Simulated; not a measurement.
The calculation used DFT PBE, scalar-relativistic, plane waves, PAW. Cutoff 420 eV, Γ-centred meshes of about 0.25 Å⁻¹ or finer for metals and 0.3 Å⁻¹ for insulators (2π included), Gaussian smearing. No spin polarisation.

Relaxed forms of ScAgSbCl:

Cell 1.

```
CELL_PARAMETERS angstrom
4.20502 0.00000 0.00000
0.00000 4.20502 0.00000
0.00000 0.00000 9.61479
ATOMIC_POSITIONS crystal
Sc 0.50000 0.00000 0.18798
Sc 0.00000 0.50000 0.81202
Ag 0.50000 0.50000 0.50000
Ag 0.00000 0.00000 0.50000
Sb 0.50000 0.00000 0.70719
Sb 0.00000 0.50000 0.29281
Cl 0.50000 0.50000 0.00000
Cl 0.00000 0.00000 0.00000
```

Cell 2.

```
CELL_PARAMETERS angstrom
2.11907 1.22344 13.57471
-2.11907 1.22344 13.57471
0.00000 -2.44689 13.57471
ATOMIC_POSITIONS crystal
Sc 0.40942 0.40942 0.40942
Sc 0.59058 0.59058 0.59058
Ag 0.18571 0.18571 0.18571
Ag 0.81429 0.81429 0.81429
Sb 0.88607 0.88607 0.88607
Sb 0.11393 0.11393 0.11393
Cl 0.29074 0.29074 0.29074
Cl 0.70926 0.70926 0.70926
```

**Question.** Order them by Kohn–Sham gap, widest first, and say which is lowest in energy.

**Answer.** Gaps on the mesh: 0.67 eV for cell 2, none for cell 1. Lowest in energy is cell 2; cell 1 lies 39 meV/atom higher. The lowest form also has the widest gap. Counting Ag, Sb or Sc atoms around Cl (for each partner element, those within 1.25 times its shortest distance or 1.15 times the sum of covalent radii, where it is the nearest in units of that sum or under 1.3): cell 1 (P4/nmm, 21.3 Å³/atom) has Cl 4; cell 2 (R-3m, 26.4 Å³/atom) has Cl 3.

Gaps are read on each cell's k mesh and can be smaller between its points; Kohn–Sham gaps at this level usually fall short of measured ones, and a small gap can close altogether. No dispersion correction is applied, so the spacing and binding between layers, chains or molecules are poorly described (R-3m), and this can change margins and order among such cells. Spin–orbit coupling, which can matter for Sb, is left out. The zero gap of P4/nmm may come from the functional, which often closes small gaps, or the cell may be a true semimetal. Trial moments fell under 0.15 μB along the way in P4/nmm; another start might hold them. With atoms moved at random, cell 1 and cell 2 came back. Some candidate types were left out of the draw beforehand, so a known form may be missing.

Wall-clock times with 8 atoms in the input, where recorded: PBE single point (2 runs), 28 to 33 s each; PBE cell relaxation (2 runs), 50 s to 2.9 min each. They ran on one thread of Intel Xeon at 2.7 GHz. Launch command: `dft run input.yaml --threads 1 --pin off --max-ram 2560MiB --backend cpu --events-out ev --progress --plain --runs-dir out`. The times give a sense of scale, and aren't a controlled comparison. The hosts were shared with other jobs. The program was a development build.
